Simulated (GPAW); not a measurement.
Runs of GPAW 26.7.0 on VAs. It takes space group Pm-3m (No. 221, cubic). Conventional cell: a = 3.068 Å, b = 3.068 Å, c = 3.068 Å, α = 90.00°, β = 90.00°, γ = 90.00°. V (site symmetry m-3m) has 8 As at 2.66 Å as nearest neighbours. As (site symmetry m-3m) has 8 V at 2.66 Å as nearest neighbours. The cell was built by a generator and needn't be a form met in nature.

```csv
level,U,gap on the mesh (eV),pressure (GPa),moment (μB)
r2SCAN+U,V d U = 3 eV,none,22.9,2.68
r2SCAN+U,V d U = 2 eV,none,17.0,2.40
r2SCAN+U,V d U = 1 eV,none,14.3,(a)
r2SCAN+U,V d U = 4 eV,none,27.8,(c)
r2SCAN+U,V d U = 6 eV,none,36.8,2.99
r2SCAN+U,V d U = 8 eV,none,56.6,2.49
r2SCAN+U,V d U = 5 eV,none,31.4,2.95
r2SCAN,-,none,(b),0.00
```

Alike in all rows: task density of states; potentials or basis GPAW PAW data sets (gpaw-data 1.2.1), pw; spin collinear, ferromagnetic start; cell as given; k mesh 7 × 7 × 7; cutoff (eV) 600; smearing fermi-dirac 0.05 eV.

Fill in the values left out.

(a) 2.35; (b) -0.6; (c) 2.90.

Caveats: the PAW data sets were made with another functional, which shifts forces and pressure a little; the U is typed as a test and isn't derived for this compound (some runs); the pressure on the cell as given is tens of GPa (some runs).

A k mesh can miss the band edges, and the runs leave out spin-orbit coupling on As.

A gap of «none» marks a metal or a gap under the smearing width.

Runs at the PBE level aren't shown here.

Run times: 8 timed runs behind this (inputs of 2 atoms) took 2.1 to 3 min of wall time each (median 2.2 min), on one thread of Arm Neoverse V1. The hosts were shared, so the times are rough.
